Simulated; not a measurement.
The base level is DFT PBE, scalar-relativistic, plane waves, PAW. All cells share a 420 eV cutoff and Γ-centred k meshes spaced about 0.3 Å⁻¹ or finer (0.25 for metals, 2π included). No spin polarisation.

Structures of TePtW₅, relaxed with PBE:

A.

```cif
data_structure
_symmetry_space_group_name_H-M 'P4/nmm:1'
_symmetry_Int_Tables_number 129
_cell_length_a 3.2035
_cell_length_b 3.2035
_cell_length_c 23.2843
_cell_angle_alpha 90.000
_cell_angle_beta 90.000
_cell_angle_gamma 90.000
_cell_volume 238.96
loop_
_atom_site_label
_atom_site_type_symbol
_atom_site_symmetry_multiplicity
_atom_site_Wyckoff_symbol
_atom_site_fract_x
_atom_site_fract_y
_atom_site_fract_z
_atom_site_occupancy
Te1 Te 2 c 0.50000 0.00000 0.88299 1
Pt1 Pt 2 c 0.00000 0.50000 0.96209 1
W1 W 2 c 0.50000 0.00000 0.19560 1
W2 W 2 c 0.00000 0.50000 0.26251 1
W3 W 2 c 0.50000 0.00000 0.33039 1
W4 W 2 c 0.00000 0.50000 0.39755 1
W5 W 2 c 0.50000 0.00000 0.46597 1
```

B.

```cif
data_structure
_symmetry_space_group_name_H-M 'P4/mmm'
_symmetry_Int_Tables_number 123
_cell_length_a 3.9709
_cell_length_b 3.9709
_cell_length_c 8.0367
_cell_angle_alpha 90.000
_cell_angle_beta 90.000
_cell_angle_gamma 90.000
_cell_volume 126.73
loop_
_atom_site_label
_atom_site_type_symbol
_atom_site_symmetry_multiplicity
_atom_site_Wyckoff_symbol
_atom_site_fract_x
_atom_site_fract_y
_atom_site_fract_z
_atom_site_occupancy
Te1 Te 1 b 0.00000 0.00000 0.50000 1
Pt1 Pt 1 a 0.00000 0.00000 0.00000 1
W1 W 1 c 0.50000 0.50000 0.00000 1
W2 W 4 i 0.50000 0.00000 0.75813 1
```

C.

```cif
data_structure
_symmetry_space_group_name_H-M 'P4/nmm:1'
_symmetry_Int_Tables_number 129
_cell_length_a 3.2264
_cell_length_b 3.2264
_cell_length_c 24.6592
_cell_angle_alpha 90.000
_cell_angle_beta 90.000
_cell_angle_gamma 90.000
_cell_volume 256.69
loop_
_atom_site_label
_atom_site_type_symbol
_atom_site_symmetry_multiplicity
_atom_site_Wyckoff_symbol
_atom_site_fract_x
_atom_site_fract_y
_atom_site_fract_z
_atom_site_occupancy
Te1 Te 2 c 0.00000 0.50000 0.92245 1
Pt1 Pt 2 c 0.50000 0.00000 0.84551 1
W1 W 2 c 0.50000 0.00000 0.21614 1
W2 W 2 c 0.00000 0.50000 0.27626 1
W3 W 2 c 0.00000 0.50000 0.40415 1
W4 W 2 c 0.50000 0.00000 0.46790 1
W5 W 2 c 0.50000 0.00000 0.34013 1
```

With PBE the energies per atom relative to A are: B +289 meV, C −99 meV.

Question: Does r2SCAN, as single points on these cells at 500 eV, keep the order?

Answer: The order stays C < A < B.

```csv
cell,group,"coarse PBE screen (meV/atom, to 10)","PBE, fine mesh (meV/atom)",r2SCAN at the PBE cell (meV/atom),r2SCAN pressure (GPa),gap PBE (eV),gap r2SCAN (eV)
A,P4/nmm,0,0,0,-3.8,0.00,0.00
B,P4/mmm,280,289,285,-4.0,0.00,0.00
C,P4/nmm,-90,-99,-119,-3.5,0.00,0.00
```

Energies count from A, gaps are read on the mesh, and pressure is positive in compression.

Even the lowest cell shown lies +0.07 eV/atom against the elements' standard structures at this level. These runs have no spin–orbit coupling, which can matter for Pt, Te and W. Cells relaxed within their symmetry can be saddle points.

Wall time of the runs with 7 to 14 atoms in the input, where recorded: r2SCAN single point (3 runs), 34 s to 2.1 min each; PBE cell relaxation (3 runs), 3 to 15 min each. They ran on one thread of Intel Xeon Platinum 8375C (Ice Lake). Launch command: `dft run input.yaml --threads 1 --pin off --max-ram 2560MiB --backend cpu --events-out ev --progress --plain --runs-dir out`. The times give a sense of scale, and aren't a controlled comparison. The hosts were shared with other jobs. The program was a development build.
